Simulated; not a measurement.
Input deck for the program, then the block of the output on the nuclei.

The cell is a Materials Project structure (computed, not necessarily an observed phase), relaxed with PBE at fixed cell and then changed (volume scaled by 1.01).

```yaml
crystal:
  lattice:
    - [6.6314684479, 0.0, 0.0]
    - [0.0, 3.8279166636, 0.0]
    - [-1.5295254921, 0.0, 10.6881546611]
  atoms:
    - { symbol: Ti, position: [0.5521079367, 0.75, 0.8989962963] }
    - { symbol: Ti, position: [0.4478920633, 0.25, 0.1010037037] }
    - { symbol: Ti, position: [0.693922932, 0.75, 0.5652080853] }
    - { symbol: Ti, position: [0.306077068, 0.25, 0.4347919147] }
    - { symbol: Ti, position: [0.2542135548, 0.75, 0.6558269368] }
    - { symbol: Ti, position: [0.7457864452, 0.25, 0.3441730632] }
    - { symbol: Pb, position: [0.0059908488, 0.75, 0.1520003427] }
    - { symbol: Pb, position: [0.9940091512, 0.25, 0.8479996573] }
    - { symbol: O, position: [0.474237993, 0.75, 0.0739925631] }
    - { symbol: O, position: [0.525762007, 0.25, 0.9260074369] }
    - { symbol: O, position: [0.7453587863, 0.75, 0.3823558963] }
    - { symbol: O, position: [0.2546412137, 0.25, 0.6176441037] }
    - { symbol: O, position: [0.3551691319, 0.75, 0.4780923029] }
    - { symbol: O, position: [0.6448308681, 0.25, 0.5219076971] }
    - { symbol: O, position: [0.8328158742, 0.75, 0.943329783] }
    - { symbol: O, position: [0.1671841258, 0.25, 0.056670217] }
    - { symbol: O, position: [0.9549096833, 0.75, 0.6299484204] }
    - { symbol: O, position: [0.0450903167, 0.25, 0.3700515796] }
    - { symbol: O, position: [0.5663986135, 0.75, 0.7145261478] }
    - { symbol: O, position: [0.4336013865, 0.25, 0.2854738522] }
    - { symbol: O, position: [0.2495384934, 0.75, 0.8244089348] }
    - { symbol: O, position: [0.7504615066, 0.25, 0.1755910652] }
kpoints:
  mp_grid: { grid: [4, 6, 2] }
scf:
  occupations: { method: fermi_dirac, width: 0.02 }
hamiltonian:
  xc: pbe
  pseudopotentials: { kind: paw, frozen_core: stored }
output:
  forces: true
  stress: true
  populations: true
  efg: { quadrupole_moments_barn: { Ti: 0.247, O: -0.02558 } }
  write_density: true
  write_potential: true
  elf: true
  volumetric_format: npy
```

```sh
dft run input.yaml --threads 1 --pin off --max-ram 3072MiB --backend cpu --events-out ev --progress --plain --runs-dir out
```

Of the output, the block on the nuclei alone is shown; the set-up, the SCF iterations, energies, forces and stress are cut. One atom of each set with nearly equal values is shown.

```
--- PAW observables at the nuclei: V_zz in 10²¹ V/m², potentials from the cell's mean, atoms counted from 1 ---
  atom   1  Ti V_zz =    +3.598946   η = 0.9178   by run symmetry: allowed   C_q = +21.4945 MHz
            electrostatic potential = -2527.555075 V   contact ρ = none
  atom   3  Ti V_zz =    -1.694412   η = 0.6427   by run symmetry: allowed   C_q = -10.1198 MHz
            electrostatic potential = -2527.486435 V   contact ρ = none
  atom   5  Ti V_zz =    +2.983781   η = 0.5152   by run symmetry: allowed   C_q = +17.8204 MHz
            electrostatic potential = -2527.490826 V   contact ρ = none
  atom   7  Pb V_zz =   +12.571566   η = 0.5660   by run symmetry: allowed
            electrostatic potential = -17478.157409 V   contact ρ = none
  atom   9  O  V_zz =    -3.135385   η = 0.3319   by run symmetry: allowed   C_q = +1.9393 MHz
            electrostatic potential = -625.080713 V   contact ρ = none
  atom  11  O  V_zz =    -2.781589   η = 0.7998   by run symmetry: allowed   C_q = +1.7205 MHz
            electrostatic potential = -625.017539 V   contact ρ = none
  atom  13  O  V_zz =    +2.192221   η = 0.1273   by run symmetry: allowed   C_q = -1.3559 MHz
            electrostatic potential = -624.752030 V   contact ρ = none
  atom  15  O  V_zz =    +2.097184   η = 0.6026   by run symmetry: allowed   C_q = -1.2972 MHz
            electrostatic potential = -625.279916 V   contact ρ = none
  atom  17  O  V_zz =    +0.874359   η = 0.3759   by run symmetry: allowed   C_q = -0.5408 MHz
            electrostatic potential = -625.031984 V   contact ρ = none
  atom  19  O  V_zz =    +1.333873   η = 0.3429   by run symmetry: allowed   C_q = -0.8250 MHz
            electrostatic potential = -624.940507 V   contact ρ = none
  atom  21  O  V_zz =    -2.194750   η = 0.1079   by run symmetry: allowed   C_q = +1.3575 MHz
            electrostatic potential = -625.187275 V   contact ρ = none
```

The run took 37 s of wall time (38 s of CPU time) and 0.91 GiB at its peak, on 1 thread of Intel Xeon 6975P-C (Granite Rapids) (x86_64; 16 cores open to the job, memory cap 3.0 GiB, no GPU), a shared host with a load of 0.3 a core.

Spin–orbit coupling is left out, which by the program's warning shifts gradients at and beside heavy atoms such as Pb by some per cent, and by up to a factor of two.
